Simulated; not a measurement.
## LaAs from its elements: all-electron against pseudopotential results

```
CELL_PARAMETERS angstrom
0.00000 3.09777 3.09777
3.09777 0.00000 3.09777
3.09777 3.09777 0.00000
ATOMIC_POSITIONS crystal
La 0.50000 0.50000 0.50000
As 0.00000 0.00000 0.00000
```

The cell comes from a relaxation on PAW files under the same functional, begun from a database entry that needn't be the ground state.

Computed with an electronic-structure code; functional PBE, scalar-relativistic. Settings: a Γ-centred 12×12×12 k mesh, Fermi–Dirac smearing of 0.05 eV, no spin polarisation. Methods: LAPW: all electrons, basis error target 0.5 meV/atom; PAW: frozen-core files, cutoff 420 eV.

The elements are taken as As grey As, La dhcp, each relaxed on PAW files under the same functional and computed by the same method as the compound; zero-point and thermal terms are left out. PBE lacks dispersion, which leaves layered or molecular solids underbound, be they references or the compound itself.

Spin–orbit coupling is left out, which matters for the heavy atoms.

(1) Give the formation energy by each method, with the residual pressure at this cell and the LAPW gap.

(2) Give the LAPW value for one formula unit in kJ/mol.

(3) How does the cell move when LAPW relaxes it further?

Answers

(1) 

| method | ΔE(formation) (eV/atom) | P at this cell (GPa) | gap (eV) |
| --- | --- | --- | --- |
| LAPW | -1.565 | -0.02 | 0.00 |
| PAW | -1.565 | -0.04 | – |

(2) -1.565 eV/atom × 2 atoms × 96.485 kJ/(mol·eV) = -302.0 kJ/mol, at zero temperature and without zero-point motion.

(3) It takes no step: the LAPW pressure of -0.02 GPa and the forces already lie within the run's tolerances.

Timing: 3 timed runs behind this (inputs of 2 atoms) needed 3.9 to 15 s of wall time each, on 2 threads of Arm Neoverse V1. Launch command: `dft run input.yaml --threads 2 --pin off --max-ram 5120MiB --backend cpu --events-out ev --progress --plain --runs-dir out`. The hosts were shared, and the program was a development build.
